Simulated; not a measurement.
# Ir, hcp: geometry optimisation

Level of theory: DFT, revPBE, plane waves (420 eV) with PAW, scalar-relativistic. The PAW files were generated under PBE, with cores re-solved for the functional.

k-point mesh 13×13×7, Fermi-Dirac smearing 0.1 eV, no spin polarisation. Cell and atoms relax.

Starting structure:

```yaml
crystal:
  lattice:
    - [2.7148619862, 0.0, 0.0]
    - [-1.3574309931, 2.3511394478, 0.0]
    - [0.0, 0.0, 4.4333696235]
  atoms:
    - { symbol: Ir, position: [0.3333333333, 0.6666666667, 0.25] }
    - { symbol: Ir, position: [0.6666666667, 0.3333333333, 0.75] }
hamiltonian:
  xc: revpbe
  pseudopotentials:
    kind: paw
    paw:
      Ir: "pseudopotentials/Ir.paw"
basis:
  ecutwfc: 420
  fft_grid_basis: typed
kpoints:
  mp_grid: { grid: [13, 13, 7], shift: [0, 0, 0] }
magnetization:
  spin_polarized: false
scf:
  occupations: { method: fermi_dirac, width: 0.1 }
relax:
  max_steps: 60
  f_tol: 0.01
  cell: {}
```

Q: What cell does the relaxation end in?

A: P6_3/mmc with a = 2.757 Å, c = 4.470 Å (c/a = 1.622); 14.71 Å³ per atom against 14.15 at the start (4.0 %).

Q: How much energy does the relaxation gain?

A: 24.2 meV per atom.

Timing: the revPBE relaxation behind this (2 atoms in its input) took 3.6 s of wall time on 2 threads of AMD EPYC 9R45 (Zen 5). The host was shared, so the time is rough. The program was a development build.
